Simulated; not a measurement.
Relaxing CuW

Method: DFT PBE, scalar-relativistic, plane waves, PAW. Cutoff 420 eV, Γ-centred k mesh, Gaussian smearing, no spin polarisation in the final step.

CuW was placed on the litharge structure type (P4/nmm, No. 129), with Cu in place of Pb, W in place of O, at a guessed volume.

```
CELL_PARAMETERS angstrom
3.62110 0.00000 0.00000
0.00000 3.62110 0.00000
0.00000 0.00000 4.57557
ATOMIC_POSITIONS crystal
Cu 0.00000 0.50000 0.23510
Cu 0.50000 0.00000 0.76490
W 0.00000 0.00000 0.00000
W 0.50000 0.50000 0.00000
```

Cell and atoms relax at zero pressure; the relaxation can't lower the symmetry of the start. After a coarse first stage the cell is made exact in the group found at 0.06 Å.

Energies over the elements count from the elements' standard structures at the same level, with no empirical corrections.

(1) Which crystal results?

(2) What are its volume, energy, density and gap?

Results:

(1) It ends in P4/mmm (No. 123). The result has the CuAu (L1_0) structure. Conventional cell: a = 2.649 Å, c = 4.009 Å. Cu has 4 Cu at 2.65 Å and 8 W at 2.74 Å; W is coordinated by 4 W at 2.65 Å and 8 Cu at 2.74 Å.

Space group P4/mmm (No. 123). a = 2.649 Å, b = 2.649 Å, c = 4.009 Å, α = 90.00°, β = 90.00°, γ = 90.00°
```csv
atom,site,symmetry,x,y,z
Cu,1d,4/mmm,0.5000,0.5000,0.5000
W,1a,4/mmm,0.0000,0.0000,0.0000
```

(2) The volume per atom is 14.07 Å³. The density is 14.60 g/cm³. The energy over the elements is 0.36 eV/atom and the gap on the 20×20×14 mesh is 0 eV (a metal).

The final run used a 20×20×14 mesh on its 2-atom cell and 0.10 eV smearing. For metals, differences of a few meV/atom aren't resolved. Spin–orbit coupling is left out. Symmetry constrained the relaxation, so the result can be a saddle point.

Time and hardware: 5 timed runs behind this took 3.5 s to 5 min of wall time each (median 9.9 s), on one thread (processor not recorded). For example: PBE single point (4 atoms), 9.9 s; PBE cell relaxation (2 runs, 2 to 4 atoms), 2.1 to 5 min each. Launch command of the longest: `dft run input.yaml --threads 1 --pin off --max-ram 2560MiB --backend cpu --events-out ev --progress --plain --runs-dir out`. The times give a sense of scale, and aren't a controlled comparison. The program was a development build.
